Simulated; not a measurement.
# Relaxing InP3

Theory: DFT PBE, scalar-relativistic, plane waves, PAW. Cutoff 420 eV, Γ-centred k mesh, Gaussian smearing, no spin polarisation in the final step.

The start puts InP3 on the anti-Na3As structure type (P6_3/mmc, No. 194), with In in place of As, P in place of Na, at a guessed volume.

```yaml
crystal:
  lattice:
    - [4.83017, 0.00000, 0.00000]
    - [-2.41508, 4.18305, 0.00000]
    - [0.00000, 0.00000, 8.43842]
  atoms:
    - { symbol: In, position: [0.33333, 0.66667, 0.25000] }
    - { symbol: In, position: [0.66667, 0.33333, 0.75000] }
    - { symbol: P, position: [0.00000, 0.00000, 0.25000] }
    - { symbol: P, position: [0.00000, 0.00000, 0.75000] }
    - { symbol: P, position: [0.33333, 0.66667, 0.58330] }
    - { symbol: P, position: [0.66667, 0.33333, 0.08330] }
    - { symbol: P, position: [0.33333, 0.66667, 0.91670] }
    - { symbol: P, position: [0.66667, 0.33333, 0.41670] }
```

Cell and atoms relax at zero pressure; the relaxation can't lower the symmetry of the start. After a coarse first stage the cell is made exact in the group found at 0.06 Å.

Energies over the elements count from the elements' standard structures at the same level, with no empirical corrections.

(1) What does it relax into?

(2) What are its volume, energy, density and gap?

Results:

(1) It keeps P6_3/mmc (No. 194). The result has the Na3As structure. Conventional cell: a = 4.702 Å, c = 9.468 Å. In is coordinated by 3 P at 2.71 Å and 6 P at 2.93 Å; P on Wyckoff site b (2 atoms of the primitive cell) is coordinated by 3 In at 2.71 Å and 6 P at 2.93 Å; P on Wyckoff site f (4 atoms of the primitive cell) has 1 P at 2.18 Å.

```xyz
8
Lattice="4.7018 0.0000 0.0000 -2.3509 4.0719 0.0000 0.0000 0.0000 9.4683" Properties=species:S:1:pos:R:3 pbc="T T T"
In    0.0000    2.7146    2.3671
In    2.3509    1.3573    7.1012
P     0.0000    0.0000    2.3671
P     0.0000    0.0000    7.1012
P     0.0000    2.7146    6.0089
P     2.3509    1.3573    1.2748
P     0.0000    2.7146    8.1935
P     2.3509    1.3573    3.4594
```

(2) The volume per atom is 22.7 Å³. The density is 3.8 g/cm³, the energy over the elements is 0.64 eV/atom and the gap on the 12×12×4 mesh is 0 eV (a metal).

The final run used a 12×12×4 mesh on its 8-atom cell and 0.10 eV smearing. The k mesh leaves about 4 meV/atom of noise in metals. Weakly bound directions are ill-defined at this level, which has no dispersion term. Symmetry constrained the relaxation, so the result can be a saddle point.

Cost: 3 runs of about 1.8 core-minutes in all, on Intel Xeon 6975P-C (Granite Rapids) (shared hosts).